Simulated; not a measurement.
**TlI (CsCl type): gap against strain (isotropic on every length)**

TlI in the CsCl-type structure, relaxed with r2SCAN, then strained (isotropic on every length; changes of length per length, axes as in the cell below) with the atoms relaxed again within the symmetry that is left. It is cubic, Pm-3m (No. 221); a = 4.244 Å in the conventional setting, 38.22 Å³ an atom. Around Tl lie 8 I at 3.68 Å; around I lie 8 Tl at 3.68 Å. No spin polarisation and no zero-point or thermal motion.

```
CELL_PARAMETERS angstrom
4.24414 0.00000 0.00000
0.00000 4.24414 0.00000
0.00000 0.00000 4.24414
ATOMIC_POSITIONS crystal
Tl 0.00000 0.00000 0.00000
I 0.50000 0.50000 0.50000
```

Gaps are the least over each mesh (r2SCAN 6×6×6, HSE06 4×4×4 when unstrained) and the special points, which keep their unstrained names; stress is the change from the unstrained cell, compression positive.

```tsv
strain (%)	gap, r2SCAN (eV)	gap, HSE06 (eV)	edges, HSE06	mean stress, r2SCAN (GPa)	energy rise, r2SCAN (meV/atom)
-3.5	1.653	1.839	X → R	+2.82	31.0
-1.81	1.878	2.135	X → R	+1.27	7.8
0.0	2.070	2.373	(0.169, 0.172, 0.172) → R	0.00	0.0
+0.56	2.123	2.435	(0.169, 0.169, 0.172) → R	-0.32	0.6
+3.0	2.320	2.666	(1/6, 1/6, 0.169) → R	-1.42	16.9
```

Between zero and the nearest strains the slope of the HSE06 gap against strain is +0.132 eV per percent for negative and +0.110 for positive strain.

Spin-orbit coupling is left out; in compounds of Pb, Bi, Tl or Hg it can lower a gap by up to about 1 eV, split its edges or invert the bands.

Where an edge lies off the special points, it is a point of the mesh or the k point where a search put PBE's edge or least direct gap, reused for the other functionals, whose own edges may lie a little apart.

Coordinates of k points refer to the reciprocal vectors of the primitive cell of the runs.

The meshes of the hybrids are coarse, so their gaps aren't converged to the digits shown.

Timing: 14 timed runs behind this (inputs of 2 atoms) took 2.8 s to 2.9 min of wall time each (median 35 s), on 2 to 4 threads of Arm Neoverse N1 or Intel Xeon at 2.5 GHz (Skylake/Cascade Lake), where recorded. Of these: r2SCAN single point (5 runs), 2.8 to 12 s each on 2 to 4 threads; PBE band structure, 8.7 s on 2 threads; r2SCAN relaxation, 36 s on 2 threads; PBE relaxation, 37 s on 2 threads; HSE06 single point (5 runs), 35 s to 2.9 min each on 2 to 4 threads. This isn't a like-for-like benchmark. Some hosts were shared with other jobs. The program was a development build.
